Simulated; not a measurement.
## What DFT gives for LaB₆

```yaml
crystal:
  lattice:
    - [4.11319, 0.00000, 0.00000]
    - [0.00000, 4.11319, 0.00000]
    - [0.00000, 0.00000, 4.11319]
  atoms:
    - { symbol: La, position: [0.00000, 0.00000, 0.00000] }
    - { symbol: B, position: [0.20700, 0.50000, 0.50000] }
    - { symbol: B, position: [0.50000, 0.20700, 0.50000] }
    - { symbol: B, position: [0.79300, 0.50000, 0.50000] }
    - { symbol: B, position: [0.50000, 0.79300, 0.50000] }
    - { symbol: B, position: [0.50000, 0.50000, 0.20700] }
    - { symbol: B, position: [0.50000, 0.50000, 0.79300] }
```

Method: r2SCAN, no spin polarisation; PAW, plane waves to 500 eV, 8×8×8 Γ-centred mesh, fermi-dirac occupations (width 0.0491 eV), atoms fixed.

- Stress: The pressure is 7.8 GPa (compression positive), so with the atoms held at these fractions the cell would first expand; the forces are large, so a full relaxation may end otherwise.
- Formation energy: -0.60 eV an atom against the elements' usual phases (free molecules for gases, crystals otherwise, with no correction for O₂ or N₂), so it is bound against them; other compounds may still compete. Relaxing would lower it.
- Forces: The largest is on B6 (and as large on other atoms): 2.03 eV/Å, components (0.00, 0.00, -2.03). It makes 0° with the line to a nearest neighbour, B7 at 1.70 Å, pointing towards it.
- Electronic structure: It is a metal, with about 0.85 states/eV a cell as the mean within 0.25 eV of the Fermi level, mostly B p (42 %), La d (35 %) and La f (20 %).
- Charges: Bader charges in e: La +1.74, B -0.29. In the mean La gives up most and B takes most.

Origin: a known structure type with other elements, at an estimated volume, so it need not be a known compound. Caveats: atoms or cell far from equilibrium; f levels without a U or exact exchange are poorly placed.

Time and hardware: the run behind this (7 atoms in its input) took 42 s of wall time on one thread (processor not recorded). The program was a development build.
